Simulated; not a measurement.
**SrTe (antiNiAs): other levels of theory at one geometry**

The task here is to estimate one member of a computed series from the others.

Computed with an electronic-structure code (DFT at several levels, plane waves, PAW, unless a step's input says otherwise).

1 further run of the same task is left out (it didn't finish). Runs told in other sessions of the task aren't counted.

## The structure to begin with

The structure is hexagonal, space group P6_3/mmc (No. 194). Conventional cell: a = 4.618 Å, b = 4.618 Å, c = 8.276 Å, α = 90.00°, β = 90.00°, γ = 120.00°. Around Sr (site symmetry -6m2) lie 6 Te at 3.37 Å. Te (site symmetry -3m) is surrounded by 6 Sr at 3.37 Å.

Structure file:

```
Sr Te
1.0
     4.61790    0.00000    0.00000
    -2.30895    3.99922    0.00000
     0.00000    0.00000    8.27626
Sr Te
2 2
Direct
  0.33333 0.66667 0.25000
  0.66667 0.33333 0.75000
  0.00000 0.00000 0.00000
  0.00000 0.00000 0.50000
```

An earlier run at PBE left this cell at 38.211 Å³/atom and 0.00 GPa (8×8×6 mesh), gap on the mesh 1.45 eV.

Levels to run: PBE+SOC; r²SCAN; PBEsol; LDA; HSE06. Hardware: 2 threads of Arm Neoverse V2, shared host.

Set-up of the first run:

File input.yaml:

```yaml
crystal:
  lattice:
    - [4.6178984268, 0.0, 0.0]
    - [-2.3089492134, 3.9992173497, 0.0]
    - [0.0, 0.0, 8.2762645161]
  atoms:
    - { symbol: Sr, position: [0.3333333333, 0.6666666667, 0.25] }
    - { symbol: Sr, position: [0.6666666667, 0.3333333333, 0.75] }
    - { symbol: Te, position: [0.0, 0.0, 0.0] }
    - { symbol: Te, position: [0.0, 0.0, 0.5] }
basis:
  ecutwfc: 420
  ecutrho_ratio: 4
kpoints:
  mp_grid: { grid: [8, 8, 6] }
hamiltonian:
  xc: pbe
scf:
  occupations: { method: gaussian, width: 0.05 }
output:
  forces: true
  stress: true
  eigenvalues: true
  populations: true
  dos: { projected: true, de: 0.02 }
  write_density: true
  write_potential: true
  elf: true
  volumetric_format: npy
magnetization:
  noncollinear: true
  spin_orbit: true
```

Run with:

```
$ dft run input.yaml --threads 2 --pin off --max-ram 2662MiB --backend cpu --events-out ev --progress --plain --runs-dir out
```

Steps of the session up to this table: PBE+SOC; r²SCAN; PBEsol; LDA; HSE06.

One table of the session follows, with a row left open; its other results are not shown here.

```
  level  gap on the mesh (eV)  pressure (GPa)
    PBE                  1.45             0.0
    LDA                  1.34            -2.8
 PBEsol                  1.37            -1.6
PBE+SOC                  1.35             0.0
 r²SCAN                     ?               ?
  HSE06                  2.14            -0.2
```

**Question.** Estimate the row for r²SCAN.

As computed: gap on the mesh (eV): 1.77; pressure (GPa): -0.2. In the column «gap on the mesh (eV)» it lies between PBE (1.45) and HSE06 (2.14).

The pressure runs from -2.8 GPa (LDA) to 0.0 GPa (PBE+SOC); a negative pressure means that level wants a smaller cell, a positive one a larger cell. The gap is widest with HSE06 (2.14 eV) and narrowest with LDA (1.34 eV). Total energies of different levels have different zeros and can't be compared.

Limits of these values: Warnings in the runs' records: stress exchange threshold loose, stress scf threshold loose.

Wall-clock times with 4 atoms in the input: PBEsol single point, 5.4 s; LDA single point, 6.1 s; r2SCAN single point, 12 s; HSE06 single point, 22 s; PBE single point, 32 s; PBE single point with spin-orbit coupling, 48 s. They ran on 2 threads of Arm Neoverse V2. Each time covers all that its run computed. The machines were shared, and the program was a development build.
